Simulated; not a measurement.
## Structures of CsC₃: which is lowest?

Plane-wave DFT with scalar-relativistic PAW potentials, cutoff 500 eV, Γ-centred meshes chosen by cell and gap, Gaussian smearing with energies taken to zero width. Every cell was relaxed (cell and atoms) in a run of its own, within the symmetry of its start. Functional: r2SCAN.

Relaxed structures (starts from databases or built by putting these elements on another compound's sites):
A. Pm-3n, 8 atoms in the computed cell, a = 5.936 Å; sites (symmetry × multiplicity) Cs m-3. × 2, C -4m.2 × 6; start: built
B. Fm-3m, 4 atoms in the computed cell, a = 6.647 Å; sites (symmetry × multiplicity) Cs m-3m × 4, C -43m × 8 + m-3m × 4; start: built

Problem. Rank them by energy. Could pressure change the order?

Solution.
```csv
structure,group,E − E(lowest) (meV/atom),V (Å³/atom),gap on mesh (eV)
B,Fm-3m,0.0,18.35,0.00
A,Pm-3n,62,26.14,0.00
```

B is lowest, 62 meV/atom under A. The lowest is also the densest of these, so pressure wouldn't bring one of the others in at first order. Other structures may lie lower than all of these, and vibrations aren't counted.

The state reached may not be the lowest one. Spin-orbit coupling is left out, which matters for the bands of heavy elements. Magnetic cells started from one order each; another order can shift an energy by tens of meV per atom.

Of two timed runs behind this (r2SCAN cell relaxation; inputs of 4 to 8 atoms), the shorter took 60 s of wall time and the longer 89 s, on one thread of Intel Xeon 6975P-C (Granite Rapids). Launch command: `dft run input.yaml --threads 1 --pin off --max-ram 2560MiB --backend cpu --events-out ev --progress --plain --runs-dir out`. The hosts were shared, so the times are rough. The program was a development build.
